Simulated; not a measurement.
# K2Au3: the cost of one run

Program: an electronic-structure code. Level of theory: DFT PBE, scalar-relativistic, plane waves, PAW. These are calculated values, not measurements.

6 further runs of the same task are left out: 6 set aside as unsound or not needed.

### Step 1. The system as given

It takes space group Immm (No. 71, orthorhombic). Conventional cell: a = 4.875 Å, b = 5.545 Å, c = 10.004 Å, α = 90.00°, β = 90.00°, γ = 90.00°. K (site symmetry mm2) has 10 Au at 3.34 to 3.89 Å and 5 K at 3.84 to 3.94 Å as nearest neighbours. Au (site symmetry mmm) is surrounded by 4 Au at 2.81 Å. Au (site symmetry m2m) is surrounded by 4 Au at 2.73 to 2.81 Å.

As a file:

```cif
data_structure
_symmetry_space_group_name_H-M 'Immm'
_symmetry_Int_Tables_number 71
_cell_length_a 4.8750
_cell_length_b 5.5454
_cell_length_c 10.0040
_cell_angle_alpha 90.000
_cell_angle_beta 90.000
_cell_angle_gamma 90.000
_cell_volume 270.45
loop_
_atom_site_label
_atom_site_type_symbol
_atom_site_symmetry_multiplicity
_atom_site_Wyckoff_symbol
_atom_site_fract_x
_atom_site_fract_y
_atom_site_fract_z
_atom_site_occupancy
K1 K 4 j 0.50000 0.00000 0.69700 1
Au1 Au 2 a 0.00000 0.00000 0.00000 1
Au2 Au 4 h 0.50000 0.25360 0.00000 1
```

The structure comes from the Crystallography Open Database.

(A quick probe on a coarse mesh, which set the mesh and smearing, is not shown.)

### Step 3. Relaxing cell and atoms

File input.yaml:

```yaml
crystal:
  lattice:
    - [-2.4375, 2.7727, 5.002]
    - [2.4375, -2.7727, 5.002]
    - [2.4375, 2.7727, -5.002]
  atoms:
    - { symbol: K, position: [0.697, 0.197, 0.5] }
    - { symbol: K, position: [0.303, 0.803, 0.5] }
    - { symbol: Au, position: [0.0, 0.0, 0.0] }
    - { symbol: Au, position: [0.2536, 0.5, 0.7536] }
    - { symbol: Au, position: [0.7464, 0.5, 0.2464] }
basis:
  ecutwfc: 420
kpoints:
  mp_grid: { grid: [8, 8, 8] }
hamiltonian:
  xc: pbe
scf:
  occupations: { method: gaussian, width: 0.1 }
output:
  forces: true
  stress: true
  eigenvalues: true
  write_density: true
  write_potential: true
  elf: true
  volumetric_format: npy
relax:
  adjacent_minimum: "off"
  f_tol: 0.02
  max_steps: 70
  cell: { stress_tol: 0.1 }
```

The run is started by

```bash
> dft run input.yaml --threads 2 --pin off --max-ram 5120MiB --backend cpu --events-out ev --progress --plain --runs-dir out
```

Q: Estimate wall time and peak memory on 2 threads of AMD EPYC 7R13 (Zen 3), shared host.

About 61 s, with a peak of 0.76 GiB.
